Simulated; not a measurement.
Computed with DFT PBE, scalar-relativistic, plane waves, PAW. All cells share a 420 eV cutoff and Γ-centred k meshes spaced at most about 0.3 Å⁻¹ (about 0.25 or finer for metals, 2π included). Collinear spin in cells that started with moments and kept them past the coarse steps, no spin elsewhere.

Temperature and zero-point effects are left out.

Two relaxed structures of Mg₃NiSe₄:

A. (site moments Ni 1.2; Se 0.2 (×2) μB)

```xyz
8
Lattice="3.8415 0.0000 0.0000 -1.9208 3.3268 0.0000 0.0000 0.0000 12.4083" Properties=species:S:1:pos:R:3 pbc="T T T"
Mg    0.0000    0.0000    6.2042
Mg    0.0000    0.0000    2.9647
Mg    0.0000    0.0000    9.4436
Ni    0.0000    0.0000    0.0000
Se    0.0000    2.2179    1.3341
Se    1.9208    1.1089   11.0742
Se    0.0000    2.2179    7.8244
Se    1.9208    1.1089    4.5839
```

B. (no spin)

```xyz
8
Lattice="4.2976 0.0000 0.0000 0.0000 4.2976 0.0000 0.0000 0.0000 10.6777" Properties=species:S:1:pos:R:3 pbc="T T T"
Mg    2.1488    2.1488    2.3891
Mg    0.0000    0.0000    5.3388
Mg    2.1488    2.1488    8.2885
Ni    0.0000    0.0000    0.0000
Se    2.1488    0.0000    3.8671
Se    0.0000    2.1488    6.8106
Se    2.1488    0.0000    9.7559
Se    0.0000    2.1488    0.9217
```

Problem. Which is lower in energy, and by how much?

Solution. B is lower, by 11 meV/atom. A has Mg and Ni ordered on nickel arsenide sites, space group P-3m1 (No. 164), 19.8 Å³/atom and a gap of 0.17 eV on its mesh; B has Mg and Ni ordered on zinc blende sites, space group P-4m2 (No. 115), 24.7 Å³/atom and no gap. Counting Se atoms around Mg and Ni (those within 1.25 times the shortest such distance or 1.15 times the sum of covalent radii, 1.27 where that leaves under three), A has Mg 6, Ni 6 and B has Mg 4, Ni 4. Their magnetic states differ too. The lower one is the more open, so pressure narrows the difference. Both come from invented guesses.

For metals, differences of a few meV/atom aren't resolved. Kohn–Sham gaps at this level usually fall short of measured ones. No Hubbard U is applied to the 3d shell of Ni. Another magnetic order may lie lower. Trial moments died out on the coarse mesh in P-4m2; another magnetic start might hold. Cells relaxed within their symmetry can be saddle points.

The small preference for B doesn't show that Ni favours tetrahedral sites, since three of every four cations are Mg and the spin state changes along with the coordination. Divalent Ni is d⁸, and its ligand field normally favours octahedral sites. Mg has no such d-electron preference, and its selenide is known for close competition between four- and six-fold coordination, so the Mg sublattice probably offsets the cost at Ni.

In A, octahedral d⁸ has a filled t₂g set and two parallel e_g spins, so exchange splitting can open the gap. The Ni moment of 1.2 μB, below the ionic spin-only value, and the spin on Se point to covalent Ni–Se bonding.

In B, the NiSe₄ tetrahedron is clearly flattened towards a square plane, the distortion that spin-paired d⁸ favours. The shape may therefore partly reflect the spinless solution, and a high-spin state could relax to a more regular tetrahedron with a different energy and band structure.

Wall-clock times with 8 atoms in the input, where recorded: PBE single point, 73 s; PBE cell relaxation (2 runs), 10 to 12 min each. They ran on one thread of Intel Xeon at 2.5 GHz (Skylake/Cascade Lake). Launch command: `dft run input.yaml --threads 1 --pin off --max-ram 2560MiB --backend cpu --events-out ev --progress --plain --runs-dir out`. The times give a sense of scale, and aren't a controlled comparison. The hosts were shared with other jobs. The program was a development build.
